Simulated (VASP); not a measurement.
# CdO (Pm-3m) in VASP: further runs

The runs below take CdO through relaxation of cell and atoms, with PBE.

Everything below comes from runs of VASP 6.6.1. Logs are shortened: lines on timing, memory, paths and dates and some standing lists are left out, and cuts for length are marked.

## (1) The crystal as given

It takes space group Pm-3m (No. 221, cubic). Conventional cell: a = 2.837 Å, b = 2.837 Å, c = 2.837 Å, α = 90.00°, β = 90.00°, γ = 90.00°. Cd (site symmetry m-3m) is surrounded by 8 O at 2.46 Å. Around O (site symmetry m-3m) lie 8 Cd at 2.46 Å.

The cell was built by a generator and needn't be a form met in nature.

## (2) Relaxation of cell and atoms, PBE, target pressure 75 GPa, at which the enthalpy is minimised

The input, INCAR:

```
SYSTEM = CdO
ALGO = Fast
EDIFF = 1E-7
EDIFFG = -0.002
ENCUT = 520
GGA = PE
IBRION = 2
ISIF = 3
ISMEAR = 0
LASPH = .TRUE.
LCHARG = .FALSE.
LREAL = .FALSE.
LWAVE = .FALSE.
NELM = 80
NSW = 80
PREC = Accurate
PSTRESS = 750.0
SIGMA = 1.0
```

The input, KPOINTS:

```
k-points
0
G
  14 14 14
  0 0 0
```

The input, POSCAR:

```
CdO
1.0
    2.8366973700      0.0000000000      0.0000000000
    0.0000000000      2.8366973700      0.0000000000
    0.0000000000      0.0000000000      2.8366973700
Cd O
1 1
Direct
    0.0000000000      0.0000000000      0.0000000000
    0.5000000000      0.5000000000      0.5000000000
```

Potentials or basis: VASP PAW PBE potentials, release 64 (Cd, O).

Started as:

```console
cat potpaw_PBE.64/Cd/POTCAR potpaw_PBE.64/O/POTCAR > POTCAR
mpirun -np 1 vasp_std > vasp.out
```

OUTCAR:

```text
SYSTEM = CdO
   EDIFF = 1E-7
   EDIFFG = -0.002
   ENCUT = 520
   GGA = PE
   IBRION = 2
   ISIF = 3
   ISMEAR = 0
   LASPH = .TRUE.
   LREAL = .FALSE.
   NELM = 80
   NSW = 80
   PREC = Accurate
   PSTRESS = 750.0

 ion  position               nearest neighbor table
   1  0.000  0.000  0.000-   2 2.46   2 2.46   2 2.46   2 2.46   2 2.46   2 2.46   2 2.46   2 2.46

   2  0.500  0.500  0.500-   1 2.46   1 2.46   1 2.46   1 2.46   1 2.46   1 2.46   1 2.46   1 2.46

  LATTYP: Found a simple cubic cell.
 ALAT       =     2.8366973700

  Lattice vectors:

 A1 = (   2.8366973700,   0.0000000000,   0.0000000000)
 A2 = (   0.0000000000,   2.8366973700,   0.0000000000)
 A3 = (   0.0000000000,   0.0000000000,   2.8366973700)

Analysis of symmetry for initial positions (statically):
=====================================================================
 Subroutine PRICEL returns:
 Original cell was already a primitive cell.

 Routine SETGRP: Setting up the symmetry group for a
 simple cubic supercell.

 Subroutine GETGRP returns: Found 48 space group operations
 (whereof 48 operations were pure point group operations)
 out of a pool of 48 trial point group operations.

The static configuration has the point symmetry O_h .

Analysis of symmetry for dynamics (positions and initial velocities):
=====================================================================
 Subroutine PRICEL returns:
 Original cell was already a primitive cell.

 Routine SETGRP: Setting up the symmetry group for a
 simple cubic supercell.

 Subroutine GETGRP returns: Found 48 space group operations
 (whereof 48 operations were pure point group operations)
 out of a pool of 48 trial point group operations.

The dynamic configuration has the point symmetry O_h .

 Subroutine INISYM returns: Found 48 space group operations
 (whereof 48 operations are pure point group operations),
 and found     1 'primitive' translations

----------------------------------------------------------------------------------------

                                     Primitive cell

  volume of cell :      22.8265

  direct lattice vectors                    reciprocal lattice vectors
     2.836697370  0.000000000  0.000000000     0.352522624  0.000000000  0.000000000
     0.000000000  2.836697370  0.000000000     0.000000000  0.352522624  0.000000000
     0.000000000  0.000000000  2.836697370     0.000000000  0.000000000  0.352522624

  length of vectors
     2.836697370  2.836697370  2.836697370     0.352522624  0.352522624  0.352522624
[... 64 lines left out ...]
   number of dos      NEDOS =    301   number of ions     NIONS =      2
   total plane-waves  NPLWV =  13824
   dimension x,y,z NGX =    24 NGY =   24 NGZ =   24
   dimension x,y,z NGXF=    48 NGYF=   48 NGZF=   48
   ions per type =               1   1
   NGX,Y,Z   is equivalent  to a cutoff of  14.07, 14.07, 14.07 a.u.
   NGXF,Y,Z  is equivalent  to a cutoff of  28.13, 28.13, 28.13 a.u.
 SYSTEM =  CdO
   PREC   = accura    normal or accurate (medium, high low for compatibility)
   ISTART =      0    job   : 0-new  1-cont  2-samecut
   ICHARG =      2    charge: 1-file 2-atom 10-const
   ISPIN  =      1    spin polarized calculation?
   LNONCOLLINEAR =      F non collinear calculations
   LSORBIT =      F    spin-orbit coupling
   LASPH  =      T    aspherical Exc in radial PAW
   ENCUT  =  520.0 eV  38.22 Ry    6.18 a.u.   5.27  5.27  5.27*2*pi/ulx,y,z
   NELM   =     80;   NELMIN=  2; NELMDL= -5     # of ELM steps
   EDIFF  = 0.1E-06   stopping-criterion for ELM
   LREAL  =      F    real-space projection
   EDIFFG = -.2E-02   stopping-criterion for IOM
   NSW    =     80    number of steps for IOM
   IBRION =      2    ionic relax: 0-MD 1-quasi-New 2-CG
   NFREE  =      1    steps in history (QN), initial steepest desc. (CG)
   ISIF   =      3    stress and relaxation
   ISYM   =      2    0-nonsym 1-usesym 2-fastsym
   POTIM  = 0.5000    time-step for ionic-motion
   TEBEG  =    0.0;   TEEND  =   0.0 temperature during run
   PSTRESS=  750.0 pullay stress
   NELECT =      18.0000    total number of electrons
   NUPDOWN=      -1.0000    fix difference up-down
   EMIN   =  10.00;   EMAX   =-10.00  energy-range for DOS
   EFERMI =   0.00;   METHOD = LEGACY
   ISMEAR =     0;   SIGMA  =   1.00  broadening in eV -4-tet -1-fermi 0-gaus
   EFERMI_NEDOS =   21; number of points for ismear=-14 and -15
   IALGO  =     68    algorithm
   IMIX   =      4    mixing-type and parameters
     AMIX     =   0.40;   BMIX     =  1.00
     AMIX_MAG =   1.60;   BMIX_MAG =  1.00
  volume/ion in A,a.u.               =      11.41        77.02
  Fermi-wavevector in a.u.,A,eV,Ry     =   1.512467  2.858149 31.124107  2.287557
  Thomas-Fermi vector in A             =   2.622388
   LORBIT       =      0    0 simple, 1 ext, 2 COOP (PROOUT), +10 PAW based schemes
   GGA     = PE    functional components
   LHFCALC =     F    Hartree Fock is set to
   AEXX    =    0.0000 exact exchange contribution
   IVDW    =     0    specifies the selected vdW correction
   LEPSILON=     F    determine dielectric tensor
   LRPA    =     F    only Hartree local field effects (RPA)
 conjugate gradient relaxation of ions
 non-spin polarized calculation
 RMM-DIIS sequential band-by-band and
 Gauss-broadening in eV      SIGMA  =   1.00
  energy-cutoff  :      520.00
  volume of cell :       22.83
 maximum number of plane-waves:       628
 NGX is ok and might be reduce to    24
   NGX = 11   NGY = 11   NGZ = 11

--------------------------------------- Ionic step        1  -------------------------------------------

 number of electron      18.0000012 magnetization

 Free energy of the ion-electron system (eV)
  ---------------------------------------------------
  ext. energy  EPLUGINS =         0.00000000
  ---------------------------------------------------
  free energy    TOTEN  =        -6.84201790 eV

  energy without entropy =       -6.75033572  energy(sigma->0) =       -6.79617681

 E-fermi :   4.2635     XC(G=0): -12.5886

 val. band max:        3.8940039841   @ k =   0.1429   0.0000   0.0000
 cond. band min:       4.2864289929   @ k =   0.1429   0.0714   0.0000
 fundamental gap:      0.3924250088
 Fermi energy:         4.2634719380
[... 886 lines left out ...]
  energy  without entropy=       -6.0201120350  energy(sigma->0) =       -6.04787631

  enthalpy is  TOTEN    =         3.1161720020 eV   P V=        9.1918125820

[... ionic steps 4 to 13 ...]

--------------------------------------- Ionic step       14  -------------------------------------------

 number of electron      18.0000007 magnetization

------------------------ aborting loop because EDIFF is reached ----------------------------------------
[... 71 lines left out ...]
--------------------------------------- Ionic step       16  -------------------------------------------

 number of electron      18.0000007 magnetization

 Free energy of the ion-electron system (eV)
  ---------------------------------------------------
  ext. energy  EPLUGINS =         0.00000000
  ---------------------------------------------------
  free energy    TOTEN  =        -5.84549982 eV

  energy without entropy =       -5.79569459  energy(sigma->0) =       -5.82059720

 E-fermi :   6.3179     XC(G=0): -13.6763

 val. band max:        5.9882223805   @ k =   0.0714   0.0714   0.0000
 cond. band min:       6.4197676000   @ k =   0.0714   0.0714   0.0714
 fundamental gap:      0.4315452195
 Fermi energy:         6.3179012157
[... 417 lines left out ...]
  energy  without entropy=       -5.7956945896  energy(sigma->0) =       -5.82059720

  enthalpy is  TOTEN    =         3.0966230514 eV   P V=        8.9421228705

 reached required accuracy - stopping structural energy minimisation
```

Run time: 87 s. Hardware: 1 thread of Intel Xeon 6975P-C (Granite Rapids), shared host; peak memory 0.18 GiB.

What came out:

| Item | Value |
| --- | --- |
| Free energy | -5.8455 eV |
| Relaxed volume | 9.55 Å³/atom |
| Relaxed cell | a = 2.673 Å, b = 2.673 Å, c = 2.673 Å, α = 90.00°, β = 90.00°, γ = 90.00° |
| Space group after relaxing (to 0.05 Å) | Pm-3m (No. 221) |
| Energy change on relaxing (the enthalpy is what falls) | +498.3 meV/atom |
| Ionic steps | 16 |
| Pressure after relaxing | 75.0 GPa |
| Band gap on the k mesh | none (metal or under the smearing width) |

Step by step:
| step | energy change (eV) | largest force (eV/Å) | pressure (GPa) | volume (Å³) |
| --- | --- | --- | --- | --- |
| 1 | 0.0000 | 0.0000 | 19.10 | 22.83 |
| 2 | 12.1016 | 0.0000 | 605.25 | 12.04 |
| 3 | 0.7664 | 0.0000 | 63.48 | 19.64 |
| 4 | 0.8919 | 0.0000 | 69.82 | 19.33 |
| 5 | 0.9977 | 0.0000 | 75.06 | 19.10 |
| 6 | 0.9652 | 0.0000 | 73.45 | 19.17 |
| 7 | 0.9675 | 0.0000 | 73.58 | 19.16 |
| 8 | 0.9746 | 0.0000 | 73.92 | 19.15 |
| 9 | 0.9747 | 0.0000 | 73.93 | 19.15 |
| 10 | 0.9751 | 0.0000 | 73.96 | 19.15 |
| 11 | 0.9759 | 0.0000 | 73.99 | 19.15 |
| 12 | 0.9774 | 0.0000 | 74.07 | 19.14 |
| 13 | 0.9805 | 0.0000 | 74.22 | 19.14 |
| 14 | 0.9866 | 0.0000 | 74.52 | 19.12 |
| 15 | 0.9989 | 0.0000 | 75.12 | 19.10 |
| 16 | 0.9965 | 0.0000 | 75.01 | 19.10 |

Final structure:
```
Cd O
1.0
     2.67319    0.00000    0.00000
     0.00000    2.67319    0.00000
     0.00000    0.00000    2.67319
Cd O
1 1
Direct
  0.00000 0.00000 0.00000
  0.50000 0.50000 0.50000
```

Levels at points of the mesh, in eV from the Fermi level:
```
           k point  band 5  band 6  band 7  band 8  band 9  band 10  band 11  band 12  band 13
(0.00, 0.00, 0.00)   -7.77   -7.77   -2.93   -2.93   -2.93    -1.50    14.80    14.80    18.51
(0.50, 0.00, 0.00)   -9.14   -7.67   -5.71   -1.08   -1.08     4.48     6.60    13.94    15.92
(0.50, 0.50, 0.00)   -8.18   -7.07   -6.62   -6.62   -1.94     3.59     9.79     9.79    15.86
(0.50, 0.50, 0.50)   -7.02   -7.02   -1.81   -1.81   -1.81     5.06     5.06     5.06    12.24
```

Caveat: the cell is relaxed towards a set pressure, so the enthalpy falls and the energy may rise; the volume moved by over 15 % at a fixed basis, so the end points are rough.

## (3) Relaxation of cell and atoms, PBE, target pressure 75 GPa, at which the enthalpy is minimised

This run uses another cell than the first one, of 9.55 Å³/atom, 0.837 times its volume.

INCAR is that of step 2.

KPOINTS is that of step 2.

The input, POSCAR:

```
CdO                                     
1.0
    2.6731909614     -0.0000000000     -0.0000000000
   -0.0000000000      2.6731909614     -0.0000000000
   -0.0000000000     -0.0000000000      2.6731909614
  Cd              O             
     1     1
Direct
     0.0000000000000000    0.0000000000000000    0.0000000000000000
     0.5000000000000000    0.5000000000000000    0.5000000000000000
```

Potentials or basis: VASP PAW PBE potentials, release 64 (Cd, O).

Started as:

```console
cat potpaw_PBE.64/Cd/POTCAR potpaw_PBE.64/O/POTCAR > POTCAR
mpirun -np 1 vasp_std > vasp.out
```

Run time: 18 s. Hardware: 1 thread of Intel Xeon 6975P-C (Granite Rapids), shared host; peak memory 0.15 GiB.

It converged, with:

```yaml
Free_energy: -5.8449 eV
Relaxed_volume: 9.56 Å³/atom
Relaxed_cell: a = 2.674 Å, b = 2.674 Å, c = 2.674 Å, α = 90.00°, β = 90.00°, γ = 90.00°
Space_group_after_relaxing_to_0.05_Å: Pm-3m (No. 221)
Energy_change_on_relaxing_the_enthalpy_is_what_falls: -3.1 meV/atom
Ionic_steps: 3
Pressure_after_relaxing: 75.0 GPa
Band_gap_on_the_k_mesh: none (metal or under the smearing width)
```

The path:
| step | energy change (eV) | largest force (eV/Å) | pressure (GPa) | volume (Å³) |
| --- | --- | --- | --- | --- |
| 1 | 0.0000 | 0.0000 | 75.32 | 19.10 |
| 2 | -0.0249 | 0.0000 | 74.07 | 19.16 |
| 3 | -0.0062 | 0.0000 | 74.99 | 19.12 |

Final structure:
```xyz
2
Lattice="2.6738 0.0000 0.0000 0.0000 2.6738 0.0000 0.0000 0.0000 2.6738" Properties=species:S:1:pos:R:3 pbc="T T T"
Cd    0.0000    0.0000    0.0000
O     1.3369    1.3369    1.3369
```

Levels at points of the mesh, in eV from the Fermi level:
```
           k point  band 6  band 7  band 8  band 9  band 10  band 11  band 12  band 13
(0.00, 0.00, 0.00)   -7.77   -2.92   -2.92   -2.92    -1.50    14.79    14.79    18.50
(0.50, 0.00, 0.00)   -7.67   -5.71   -1.08   -1.08     4.47     6.60    13.94    15.91
(0.50, 0.50, 0.00)   -7.08   -6.62   -6.62   -1.94     3.59     9.78     9.78    15.86
(0.50, 0.50, 0.50)   -7.02   -1.81   -1.81   -1.81     5.06     5.06     5.06    12.22
```

Caveat: the cell is relaxed towards a set pressure, so the enthalpy falls and the energy may rise.

## (4) Relaxation of cell and atoms, PBE, target pressure 75 GPa, at which the enthalpy is minimised

This run uses another cell than the first one, of 9.56 Å³/atom, 0.837 times its volume.

INCAR is that of step 3.

KPOINTS is that of step 3.

The input, POSCAR:

```
CdO                                     
1.0
    2.6738067429     -0.0000000000      0.0000000000
   -0.0000000000      2.6738067429      0.0000000000
   -0.0000000000     -0.0000000000      2.6738067429
  Cd              O             
     1     1
Direct
     0.0000000000000000    0.0000000000000000    0.0000000000000000
     0.5000000000000000    0.5000000000000000    0.5000000000000000
```

Started as:

```console
cat potpaw_PBE.64/Cd/POTCAR potpaw_PBE.64/O/POTCAR > POTCAR
mpirun -np 1 vasp_std > vasp.out
```

Wall time 9.6 s (1 thread of Intel Xeon 6975P-C (Granite Rapids), shared host); peak memory 0.15 GiB.

It converged, with:

- Free energy: -5.8449 eV
- Pressure after relaxing: 75.0 GPa
- Band gap on the k mesh: none (metal or under the smearing width)

Final structure:
```
CELL_PARAMETERS angstrom
2.67381 0.00000 0.00000
0.00000 2.67381 0.00000
0.00000 0.00000 2.67381
ATOMIC_POSITIONS crystal
Cd 0.00000 0.00000 0.00000
O 0.50000 0.50000 0.50000
```

Levels at points of the mesh, in eV from the Fermi level:
| k point | band 7 | band 8 | band 9 | band 10 | band 11 | band 12 |
| --- | --- | --- | --- | --- | --- | --- |
| (0.00, 0.00, 0.00) | -2.92 | -2.92 | -2.92 | -1.50 | 14.79 | 14.79 |
| (0.50, 0.00, 0.00) | -5.71 | -1.08 | -1.08 | 4.47 | 6.60 | 13.94 |
| (0.50, 0.50, 0.00) | -6.62 | -6.62 | -1.94 | 3.59 | 9.78 | 9.78 |
| (0.50, 0.50, 0.50) | -1.81 | -1.81 | -1.81 | 5.06 | 5.06 | 5.06 |

Caveat: the relaxation stopped at its first step, so nothing moved; the cell is relaxed towards a set pressure, so the enthalpy falls and the energy may rise.
